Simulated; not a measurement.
The calculation used an electronic-structure code, DFT PBE, scalar-relativistic, plane waves, PAW. All cells share a 420 eV cutoff and Γ-centred k meshes spaced about 0.3 Å⁻¹ or finer (0.25 for metals, 2π included). No spin polarisation.

All energies are static (0 K, no zero-point motion).

Two relaxed structures of Zn3S5:

A.

```yaml
crystal:
  lattice:
    - [3.93278, 0.00000, 0.00000]
    - [-1.96639, 3.40589, 0.00000]
    - [0.00000, 0.00000, 13.32021]
  atoms:
    - { symbol: Zn, position: [0.00000, 0.00000, 0.99854] }
    - { symbol: Zn, position: [0.33333, 0.66667, 0.22937] }
    - { symbol: Zn, position: [0.66667, 0.33333, 0.61154] }
    - { symbol: S, position: [0.00000, 0.00000, 0.17647] }
    - { symbol: S, position: [0.66667, 0.33333, 0.78547] }
    - { symbol: S, position: [0.66667, 0.33333, 0.94105] }
    - { symbol: S, position: [0.33333, 0.66667, 0.40533] }
    - { symbol: S, position: [0.33333, 0.66667, 0.55923] }
```

B.

```yaml
crystal:
  lattice:
    - [3.80271, 0.00000, 0.00000]
    - [-1.90135, 3.29324, 0.00000]
    - [0.00000, 0.00000, 11.96418]
  atoms:
    - { symbol: Zn, position: [0.66667, 0.33333, 0.87529] }
    - { symbol: Zn, position: [0.33333, 0.66667, 0.12471] }
    - { symbol: Zn, position: [0.00000, 0.00000, 0.50000] }
    - { symbol: S, position: [0.00000, 0.00000, 0.00000] }
    - { symbol: S, position: [0.66667, 0.33333, 0.22129] }
    - { symbol: S, position: [0.66667, 0.33333, 0.39737] }
    - { symbol: S, position: [0.33333, 0.66667, 0.77871] }
    - { symbol: S, position: [0.33333, 0.66667, 0.60263] }
```

Problem. Which would you expect to be lower, and how large is the difference?

Solution. B is lower, by 197 meV/atom. A has space group P3m1 (No. 156), 22.3 Å³/atom and no gap on its mesh; B has space group P-3m1 (No. 164), 18.7 Å³/atom and no gap. Counting S atoms around Zn (those within 1.25 times the shortest such distance or 1.15 times the sum of covalent radii, 1.27 where that leaves under three), A has Zn 4 and B has Zn 6. A and B both hold S–S pairs. The denser one is the lower, and pressure would at first widen the difference. In A, Zn on its first site is surrounded by 4 S at 2.37–2.40 Å; Zn on its second site has 4 S at 2.34–2.38 Å; around S on its first site lie 4 Zn at 2.37–2.38 Å; 5 more sites not described. In B, Zn on a site of symmetry 3m is surrounded by 3 S at 2.48 Å and 3 S at 2.65 Å; Zn on a site of symmetry -3m has 6 S at 2.52 Å; S on a site of symmetry -3m is surrounded by 6 Zn at 2.65 Å; 2 more sites not described. Both come from trial cells of a structure search, whose lowest cell (P1, 19.1 Å³/atom) lies 37 meV/atom below the lower of the two.

The zero gap of P3m1, P-3m1 may come from the functional, which often closes small gaps, or the cell may be a true semimetal. B has imaginary phonons (to 130i cm⁻¹), so it is a saddle point at this level. Other cells relaxed within their symmetry can be saddle points. Some structure types and database cells were kept out of the candidates from the start, so a known form may be missing.

Wall times, where recorded: PBE cell relaxation (3 runs, 8 atoms), 2.5 to 5.3 min each on 1 to 4 threads; PBE phonon run, 36 min on 3 threads. They ran on Intel Xeon at 2.5 GHz (Skylake/Cascade Lake). Launch command of the longest: `dft run input.yaml --threads 3 --pin off --max-ram 7680MiB --backend cpu --events-out ev --progress --plain --runs-dir out`. Each time covers all that its run computed. The hosts were shared with other jobs. The program was a development build.
